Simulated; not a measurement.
TaSeS: rattling a relaxed structure

The structure comes from a generated guess, relaxed at this level; another structure or a mixture of phases may lie lower.

Theory: DFT PBE+D3(BJ), scalar-relativistic, plane waves, PAW. Plane waves to 420 eV, a k mesh through Γ of 12×12×4 on the computed 6-atom cell and Gaussian smearing (0.10 eV); no spin polarisation.

The cell below (6 atoms, space group P-3m1 (No. 164)) is relaxed within its symmetry.

```cif
data_structure
_symmetry_space_group_name_H-M 'P 1'
_symmetry_Int_Tables_number 1
_cell_length_a 3.3862
_cell_length_b 3.3862
_cell_length_c 11.9587
_cell_angle_alpha 90.000
_cell_angle_beta 90.000
_cell_angle_gamma 120.000
_cell_volume 118.75
loop_
_atom_site_label
_atom_site_type_symbol
_atom_site_fract_x
_atom_site_fract_y
_atom_site_fract_z
_atom_site_occupancy
Ta1 Ta 0.00000 0.00000 0.73746 1
Ta2 Ta 0.00000 0.00000 0.26254 1
Se1 Se 0.66667 0.33333 0.87996 1
Se2 Se 0.33333 0.66667 0.12004 1
S1 S 0.33333 0.66667 0.61169 1
S2 S 0.66667 0.33333 0.38830 1
```

For the test a repeat of it with 12 atoms (edges 3.39, 5.87, 11.96 Å) was strained at random (σ = 1.5 % a component), the atoms were moved at random (σ = 0.10 Å), and all was relaxed again on a coarse 6×4×2 mesh (in the run’s order of axes) with 0.20 eV smearing, with no symmetry imposed.

Spin–orbit coupling, which can matter for Ta, is left out.

Question: Is the structure stable against such a distortion?

Answer: It returns, within 1 meV/atom of the unmoved cell on that mesh and with the same symmetry when read at 0.1 Å (C2/m at 0.01 Å, so small strains and shifts remain). So it is stable against the distortions that fit this cell and that this random move excites. Modes that don't fit the cell aren't tested.

Wall-clock times, where recorded: PBE+D3(BJ) single point (12 atoms), 6 s; PBE+D3(BJ) cell relaxation (2 runs, 6 to 12 atoms), 11 s to 1.9 min each. They ran on 4 threads of Arm Neoverse V1. Launch command: `dft run input.yaml --threads 4 --pin off --max-ram 8192MiB --backend cpu --events-out ev --progress --plain --runs-dir out`. Each time covers all that its run computed. The hosts were shared, so the times are rough. The program was a development build.
